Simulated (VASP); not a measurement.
Wanted: the native input for a VASP 6.6.1 run.

| Quantity | Value |
| --- | --- |
| Task | band structure |
| Functional | PBE0 |
| Potentials or basis | VASP PAW PBE potentials, release 64 (Al, P) |
| Cutoff | 520 eV |
| k mesh | 5 × 4 × 5 |
| Occupations | gaussian, width 0.02 eV |
| Spin | no spin polarisation |
| Grid for exact exchange (PRECFOCK) | Fast |
| Exchange at q = 0 | truncated |
| Further INCAR settings | ALGO = Normal; EDIFF = 1e-06; NBANDS = 16 |

The system is AlP.

```
CELL_PARAMETERS angstrom
3.86997 0.00000 0.00000
0.00000 5.47297 0.00000
0.00000 0.00000 3.94080
ATOMIC_POSITIONS crystal
Al 0.00000 0.00000 0.00000
Al 0.50000 0.50000 0.50000
P 0.00000 0.25000 0.50000
P 0.50000 0.75000 0.00000
```

The cell was built by a generator and isn't the measured one.

One way to write it, as run:

POSCAR

```
AlP                                     
1.0
    3.8699723759      0.0000000000      0.0000000000
    0.0000000000      5.4729674200      0.0000000000
    0.0000000000      0.0000000000      3.9407999785
  Al              P             
     2     2
Direct
     0.0000000000000000    1.0000000000000000    0.0000000000000000
     0.5000000000000000    0.5000000000000000    0.5000000000000000
     1.0000000000000000    0.2500000000000000    0.5000000000000000
     0.5000000000000000    0.7500000000000000    1.0000000000000000
```

INCAR.step1

```
ALGO = Normal
EDIFF = 1E-5
ENCUT = 520
GGA = PE
ISIF = 2
ISMEAR = 0
KPAR = 4
LASPH = True
LCHARG = False
LREAL = False
LWAVE = True
NBANDS = 16
NELM = 80
PREC = Accurate
SIGMA = 0.02
```

INCAR.step2

```
AEXX = 0.25
ALGO = Normal
EDIFF = 1E-6
ENCUT = 520
GGA = PE
HFRCUT = -1
ISIF = 2
ISMEAR = 0
ISTART = 1
KPAR = 4
LASPH = True
LCHARG = False
LHFCALC = True
LREAL = False
LWAVE = False
NBANDS = 16
NELM = 80
PREC = Accurate
PRECFOCK = Fast
SIGMA = 0.02
```

KPOINTS

```
k-points
0
Gamma
  5 4 5
```

KPOINTS_OPT

```
path GXMGZRAZ,XR,MA
10
line-mode
reciprocal
 0.0000000000  0.0000000000  0.0000000000  G
 0.0000000000  0.0000000000 -0.5000000000  X

 0.0000000000  0.0000000000 -0.5000000000  X
-0.5000000000  0.0000000000 -0.5000000000  M

-0.5000000000  0.0000000000 -0.5000000000  M
 0.0000000000  0.0000000000  0.0000000000  G

 0.0000000000  0.0000000000  0.0000000000  G
 0.0000000000 -0.5000000000  0.0000000000  Z

 0.0000000000 -0.5000000000  0.0000000000  Z
 0.0000000000 -0.5000000000 -0.5000000000  R

 0.0000000000 -0.5000000000 -0.5000000000  R
-0.5000000000 -0.5000000000 -0.5000000000  A

-0.5000000000 -0.5000000000 -0.5000000000  A
 0.0000000000 -0.5000000000  0.0000000000  Z

 0.0000000000  0.0000000000 -0.5000000000  X
 0.0000000000 -0.5000000000 -0.5000000000  R

-0.5000000000  0.0000000000 -0.5000000000  M
-0.5000000000 -0.5000000000 -0.5000000000  A
```

Potentials or basis: VASP PAW PBE potentials, release 64 (Al, P).

Command:

```bash
$ cat potpaw_PBE.64/Al/POTCAR potpaw_PBE.64/P/POTCAR > POTCAR
$ cp INCAR.step1 INCAR
$ mpirun -np 4 vasp_std > vasp.out
$ cp INCAR.step2 INCAR
$ mpirun -np 4 vasp_std > vasp.out
```

It gave:

* Pressure: -1.8 GPa
* Largest force: 0.136 eV/Å
* Band gap on the k mesh: 2.92 eV
* Band gap along the path: 2.92 eV

Caveat: the PAW data sets were made with another functional, which shifts forces and pressure a little.

Run time: 8.5 min on 4 MPI ranks on AMD EPYC 9R45 96-Core Processor (Zen 5), with other jobs on the host, peak memory 0.31 GiB a rank.
